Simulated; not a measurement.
# Settings compared: GdBi2IO4

The input file (plane waves):

```yaml
crystal:
  lattice:
    - [3.92189206, 0.0, 0.0]
    - [0.0, 3.92189206, 0.0]
    - [0.0, 0.0, 9.66875449]
  atoms:
    - { symbol: Bi, position: [0.5, 0.5, 0.7428] }
    - { symbol: Bi, position: [0.5, 0.5, 0.2572] }
    - { symbol: I, position: [0.0, 0.0, 0.5] }
    - { symbol: O, position: [0.5, 0.0, 0.86] }
    - { symbol: O, position: [0.0, 0.5, 0.86] }
    - { symbol: O, position: [0.5, 0.0, 0.14] }
    - { symbol: O, position: [0.0, 0.5, 0.14] }
    - { symbol: Gd, position: [0.0, 0.0, 0.0], spin: 6.8 }
kpoints:
  mp_grid: { grid: [5, 5, 2], shift: [0, 0, 0] }
magnetization:
  spin_polarized: true
scf:
  occupations: { method: fermi_dirac }
hamiltonian:
  pseudopotentials: { kind: paw }
  xc: pbe
basis:
  ecutwfc: 420
output:
  forces: true
  stress: true
  eigenvalues: true
relax:
  max_steps: 40
  cell: {}
```

Launch command:

```bash
dft run input.yaml --threads 1 --pin off --max-ram 2560MiB --backend cpu --events-out ev --progress --plain --runs-dir out
```

Origin of the cell: a known structure type with other elements, at an estimated volume, so it need not be a known compound.

The smearing width isn't typed, so it takes its default of 0.1 eV.

Output of this run (shortened):

```
Pseudopotentials: kind: paw
Pseudopotential: Bi, paw, valence charge 15, recommended cutoff 420 eV (normal), Bi.paw
Pseudopotential: I, paw, valence charge 17, recommended cutoff 420 eV (normal), I.paw
Pseudopotential: O, paw, valence charge 6, recommended cutoff 420 eV (normal), O.paw
Pseudopotential: Gd, paw, valence charge 18, recommended cutoff 420 eV (normal), Gd.paw
Functional definition: PBE
  exchange = pbe_x(kappa = kappa, mu = beta*pi^2/3)
  correlation = pbe_c(beta = beta)
Crystal: 8 atoms, lattice volume = 148.717 Å³
Basis set: ecut = 420 eV, 2961 PW (Γ), exchange–correlation on 54×54×144 points (8 copies of the dense FFT grid, shifted against one another)
Bands: 58, of which v1, the nominal top of the filled ones, is band 45 counted from 1 (44 counted from 0)
Symmetry: 16 space group operations
[… 12 lines left out …]
Initial density: superposition of atomic densities (chi_scale 0.1, normalization cell, long waves kept (reshape's long-wave potential 0.01 eV rms))
Starting moments: Σ|m| = 6.8 μB on 1 of 8 sites
Functional: x = pbe(κ = 0.804, μ = 0.219515), c = pbe(β = 0.066725)
SCF iter   1: F=—  HF=-43916.907389 eV  Δρ=3.76e-2  dr2=2.57e1  dr2_m=3.06e-2  M=6.593 μB ∫|m|=6.642 μB  defer=1
SCF iter   2: F=—  HF=-43913.793270 eV  Δρ=2.18e-2  dr2=4.02e0  dr2_m=1.12e-1  M=6.965 μB ∫|m|=6.965 μB  defer=41
SCF iter   3: F=—  HF=-43912.896125 eV  Δρ=1.28e-2  dr2=9.40e-1  dr2_m=7.07e-2  M=6.999 μB ∫|m|=6.999 μB  defer=48
SCF iter   4: F=—  HF=-43912.887010 eV  Δρ=6.60e-3  dr2=9.81e-2  dr2_m=1.29e-2  M=7.000 μB ∫|m|=7.002 μB  defer=51
SCF iter   5: F=—  HF=-43913.036428 eV  Δρ=2.34e-3  dr2=2.58e-2  dr2_m=3.02e-3  M=7.000 μB ∫|m|=7.000 μB  defer=48
SCF iter   6: F=—  HF=-43913.040170 eV  Δρ=6.45e-4  dr2=2.84e-3  dr2_m=8.83e-5  M=7.000 μB ∫|m|=7.000 μB  defer=44
SCF iter   7: F=—  HF=-43913.040258 eV  Δρ=5.43e-4  dr2=2.22e-3  dr2_m=2.25e-5  M=7.000 μB ∫|m|=7.000 μB  defer=44
SCF iter   8: F=—  HF=-43913.039935 eV  Δρ=1.91e-4  dr2=1.90e-4  dr2_m=1.15e-5  M=7.000 μB ∫|m|=7.000 μB  defer=44
SCF iter   9: F=—  HF=-43913.039994 eV  Δρ=2.52e-5  dr2=5.62e-6  dr2_m=1.06e-7  M=7.000 μB ∫|m|=7.000 μB  defer=44
SCF iter  10: F=—  HF=-43913.039981 eV  Δρ=9.40e-6  dr2=6.68e-7  dr2_m=2.34e-8  M=7.000 μB ∫|m|=7.000 μB  defer=44
SCF iter  11: F=-43913.039981 eV  HF=-43913.039981 eV  Δρ=2.40e-6  dr2=3.92e-8  dr2_m=9.68e-10  M=7.000 μB ∫|m|=7.000 μB
relax step   1: F+E_penalty+E_count = -43913.039981 eV  Δ(F+E_penalty+E_count) = +0.000e0 eV  max|allowed force component| = 6.481e-1 eV/Å  Δτ_max = 0.0000 Å  P = +3.352 GPa  Ω = 148.717 Å³ […]
relax step   2: F+E_penalty+E_count = -43913.056997 eV  Δ(F+E_penalty+E_count) = -1.702e-2 eV  max|allowed force component| = 5.602e-1 eV/Å  Δτ_max = 0.0968 Å  P = -1.834 GPa  Ω = 156.416 Å³ […]
relax step   3: F+E_penalty+E_count = -43913.132099 eV  Δ(F+E_penalty+E_count) = -7.510e-2 eV  max|allowed force component| = 8.490e-2 eV/Å  Δτ_max = 0.0541 Å  P = -0.315 GPa  Ω = 154.431 Å³ […]
relax step   4: F+E_penalty+E_count = -43913.131688 eV  Δ(F+E_penalty+E_count) = +4.114e-4 eV  max|allowed force component| = 1.143e-1 eV/Å  Δτ_max = 0.0096 Å  P = -0.672 GPa  Ω = 154.595 Å³ […]
relax step   5: F+E_penalty+E_count = -43913.134338 eV  Δ(F+E_penalty+E_count) = -2.239e-3 eV  max|allowed force component| = 4.144e-2 eV/Å  Δτ_max = 0.0035 Å  P = -0.206 GPa  Ω = 154.149 Å³ […]
relax step   6: F+E_penalty+E_count = -43913.136529 eV  Δ(F+E_penalty+E_count) = -2.190e-3 eV  max|allowed force component| = 1.736e-3 eV/Å  Δτ_max = 0.0051 Å  P = +0.011 GPa  Ω = 153.700 Å³ […]
relax step   7: F+E_penalty+E_count = -43913.149135 eV  Δ(F+E_penalty+E_count) = -1.261e-2 eV  max|allowed force component| = 1.341e-3 eV/Å  Δτ_max = 0.0000 Å  P = +0.137 GPa  Ω = 153.700 Å³  stress off target by 1.39e-1 GPa […]
relax step   8: F+E_penalty+E_count = -43913.148685 eV  Δ(F+E_penalty+E_count) = +4.494e-4 eV  max|allowed force component| = 2.062e-3 eV/Å  Δτ_max = 0.0024 Å  P = +0.018 GPa  Ω = 153.983 Å³ […]
relax step   9: F+E_penalty+E_count = -43913.149320 eV  Δ(F+E_penalty+E_count) = -6.352e-4 eV  max|allowed force component| = 2.047e-3 eV/Å  Δτ_max = 0.0000 Å  P = +0.021 GPa  Ω = 153.983 Å³  stress off target by 3.81e-2 GPa […]
SCF 9 converged in 6 iterations: F = -43913.149320 eV  dr2 = 1.57e-11
basis re-selected at this cell: Δ(F+E_penalty+E_count) = -6.352e-4 eV, ΔP = +0.003 GPa vs the last step (what re-selecting the basis moved, of the pressure what is left beyond the Pulay corre […]
SCF converged after 6 iterations
Magnetization: 7.0000 μB (48.0000 up, 41.0000 down)
Absolute magnetization: 7.0007 μB (∫|ρ↑−ρ↓|, with the PAW one-centre terms)
Spin contamination: 0.0068 ħ² per cell (⟨S²⟩ above its minimum at these occupations)
Per-site moments (μB) at R_I (Å): [(0.000840, 0.934957), (0.000840, 0.934957), (0.001010, 1.518114), (0.005077, 0.934957), (0.005077, 0.934957), (0.005077, 0.934957), (0.005077, 0.934957), (6.838715, 1.004591)]
Free energy (F): -43913.149320 eV
Harris-Foulkes:  -43913.149320 eV  (|F-HF|=7.28e-12)
Internal energy: -43913.149071 eV  (E = F + TS)
E sigma→0 (E₀):  -43913.149196 eV
Entropy (-TS):   -0.000249 eV (-0.031 meV/atom)
Fermi energy:    10.097853 eV
--- Per-component energies (eV) ---
  E_band       = -528.572046
  E_kinetic    = 1893.319280
  E_local      = -8958.558386  (includes V_loc(G=0)·N_el)
  E_nonlocal   = 1519.407055
  E_hartree    = 3652.417429
  E_xc         = -961.428949
  E_vxc        = -1049.387242  (∫ρ·V_xc dr)
  E_paw        = -33225.525574  (= ΣΔE_a)
  E_vpaw       = -1238.196799  (= ΣTr[D̂ρ^β])
  E_aug_tail   = 0.008960  (compensation charges beyond the density's cutoff)
  E_ewald      = -7832.788886
  E_smearing   = -0.000249  (= −TS)
  Σ components = -43913.149320   (vs F -43913.149320, Δ=0.00e0)
--- Forces (eV/Å), atoms counted from 1 ---
  atom   1  Bi     0.000000     0.000000     0.002047
  atom   2  Bi     0.000000     0.000000    -0.002047
  atom   3  I      0.000000     0.000000     0.000000
  atom   4  O      0.000000     0.000000     0.000806
  atom   5  O      0.000000     0.000000     0.000806
  atom   6  O      0.000000     0.000000    -0.000806
  atom   7  O      0.000000     0.000000    -0.000806
  atom   8  Gd     0.000000     0.000000     0.000000
  max |Σ_I F_I| component: 1.67e-16 eV/Å
--- Stress (GPa, compression-positive) ---
        0.012074       0.000000       0.000000
        0.000000       0.012074       0.000000
        0.000000       0.000000       0.038083
  P = ⅓ Tr σ = 0.0207 GPa (0.207 kbar)
--- Relaxed structure (7 steps of the walk, 6 accepted, 2 SCFs on fresh bases) ---
  F+E_penalty+E_count = -43913.149320 eV   max|allowed force component| = 2.047e-3 eV/Å   (the final SCF, on the basis selected at the relaxed cell)
  cell:  # Å, volume = 153.9833 Å³
    - [3.969698, 0.0, 0.0]
    - [0.0, 3.969698, 0.0]
    - [0.0, 0.0, 9.771447]
  atoms:
    - { symbol: Bi, position: [0.5, 0.5, 0.743584] }
    - { symbol: Bi, position: [0.5, 0.5, 0.256416] }
    - { symbol: I, position: [0.0, 0.0, 0.500000] }
    - { symbol: O, position: [0.5, 0.0, 0.855582] }
    - { symbol: O, position: [0.0, 0.5, 0.855582] }
    - { symbol: O, position: [0.5, 0.0, 0.144418] }
    - { symbol: O, position: [0.0, 0.5, 0.144418] }
    - { symbol: Gd, position: [0.0, 0.0, -1.611e-19] }
```

The same input was run again with these changes:

1. `relax.f_tol` default → 0.05; `relax.max_displacement` default → 0.3
2. `hamiltonian.pseudopotentials` { kind: paw } → { kind: nc, accuracy: standard }; `accuracy` default → high
3. `basis.xc_grid` default → 4; `kpoints.mp_grid.shift` [0, 0, 0] → [0.5, 0.5, 0.5]; `scf.occupations.method` fermi_dirac → methfessel_paxton; `scf.occupations.width` default → 0.15

```tsv
run	end	SCF iterations	volume (Å³/atom)	max force component (eV/Å)	moment (μB)	ΔE(σ→0) (meV/atom)
base	converged	70	19.25	0.002	7.00	0
1	converged	60	19.25	0.002	7.00	0.00
2	input refused	0	–	–	–	–
3	converged	69	19.26	0.001	7.00	-2.46
```

Energies are compared only where functional, datasets, charge and starting cell are the same.

Caveats of the base run: f shells without a U or exact exchange are poorly placed; no spin-orbit coupling, though heavy elements are present; one start, so the magnetic state may not be the lowest; the relaxation held the start's symmetry, so the end may be a saddle point.

Time of the base run: 180 s of wall time on 1 CPU thread(s) of a shared host, from the program's own first density.
